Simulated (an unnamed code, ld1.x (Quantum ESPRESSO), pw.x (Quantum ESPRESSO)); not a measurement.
# From atom to crystal: TM potential for Ta

tantalum, norm-conserving Troullier–Martins (Kleinman–Bylander form), made with ld1.x (Quantum ESPRESSO) 7.5 (PBE, scalar-relativistic). Core [Xe] 4f14, reference 5d3 6s2 6p0. Waves: 6s (bound): rc 3.16 bohr; 5d (bound): rc 3.02 bohr; 6p (bound, empty): rc 5.36 bohr. Local part: the p channel. Core correction: Bessel-smoothed model core inside 1.90 bohr.

Crystal test: fcc Ta in pw.x 7.5, no spin, 13³ k-points, Fermi–Dirac smearing 0.01 Ry, cutoffs 50/200 Ry. The reference is all-electron LAPW (unnamed code) with the same functional, mesh and smearing; V0 and B0 come from Birch–Murnaghan fits to the pressures at five volumes. Errors are pseudo minus all-electron; Δ is the rms difference of the E(V) curves that follow from these fits, minima aligned, over ±6 % about the mean V0. Mesh and smearing are coarse, so the numbers serve the comparison and aren't converged zero-temperature values; the lattice is a test structure that the element need not adopt.

```json
{"V (Å³/atom)": "17.984", "P all-electron (GPa)": "9.60", "P pseudo (GPa)": "19.37"}
{"V (Å³/atom)": "18.458", "P all-electron (GPa)": "4.06", "P pseudo (GPa)": "11.50"}
{"V (Å³/atom)": "18.931", "P all-electron (GPa)": "-0.85", "P pseudo (GPa)": "4.63"}
{"V (Å³/atom)": "19.404", "P all-electron (GPa)": "-5.22", "P pseudo (GPa)": "-1.36"}
{"V (Å³/atom)": "19.878", "P all-electron (GPa)": "-9.10", "P pseudo (GPa)": "-6.58"}
```

All-electron: a0 = 4.224 Å (V0 = 18.84 Å³/atom), B0 = 188.4 GPa.

Pseudopotential: mean pressure error (GPa): +5.81; a0 (Å): 4.257; a0 error (%): +0.78; B0 error (%): +24.9; Δ (meV/atom): 22.5. The largest radius (5.36 bohr) exceeds half the bond length (2.83 bohr), so the spheres overlap, which is one possible source of error among others. This is a poor potential for the solid. Atomic configuration tests: 1 of 7 tests not solved or not reliable. The logarithmic derivative shows an extra or strongly shifted pseudo pole above the reference energy (s near 0.49 Ry).

At the middle volume, how do free energy and pressure move when the wave cutoff is lowered (ecutrho kept at four times it)?

```tsv
cutoff (Ry)	shift of F (meV/atom)	shift of P (GPa)
22	+26.1	-1.98
30	+2.5	+0.02
40	+0.6	-0.01
```

The run at the middle volume (84 k-points, 7 iterations) took about 4.2 s on one core of a shared host (Intel(R) Xeon(R) Platinum 8488C, 192 threads, 744 GiB, load 104).
